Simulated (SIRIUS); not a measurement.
CaF2, 3 atoms in the cell. The typed cell holds 3 atoms: a = 3.609 Å, b = 3.609 Å, c = 5.079 Å, α = 90.00°, β = 90.00°, γ = 120.00°. The cell was built by a generator and needn't be a form met in nature. The cell isn't the ideal one: atoms moved at random, drawn with an rms of 0.05 Å.

| Item | Value |
| --- | --- |
| Program | SIRIUS 7.10.0 |
| Task | single point |
| Functional | PBE |
| Potentials or basis | PseudoDojo 0.4.1 PBE standard (scalar relativistic) |
| Cutoff | 1152 eV |
| Density cutoff | 4606 eV |
| k mesh | 9 × 9 × 5 |
| Occupations | fermi-dirac, width 0.05 eV |
| Spin | no spin polarisation |
| Libxc names | ["XC_GGA_X_PBE", "XC_GGA_C_PBE"] |
| Energy tol | 1e-08 Ha |
| Density tol | 1e-06 |
| Mixer | anderson |
| Mixing beta | 0.7 |
| Max scf | 100 |
| Radial cutoff for the potentials' integrals | 6.5 bohr |

Potentials or basis: PseudoDojo 0.4.1 PBE standard (scalar relativistic).

Launch:

```console
$ upf_to_json Ca.upf
$ upf_to_json F.upf
$ OMP_NUM_THREADS=1 sirius.scf --input=sirius.json --output=out.json --task=0
```

Hardware: 1 thread of Arm Neoverse V2, with other jobs on the host.

**Question.** Estimate the wall time of this run.

**Answer.** Wall time 8 min on 1 thread of Arm Neoverse V2 (shared host), peak memory 2.1 GiB. Counts: scf iterations 12, k points 203, plane waves 5057, bands 20.
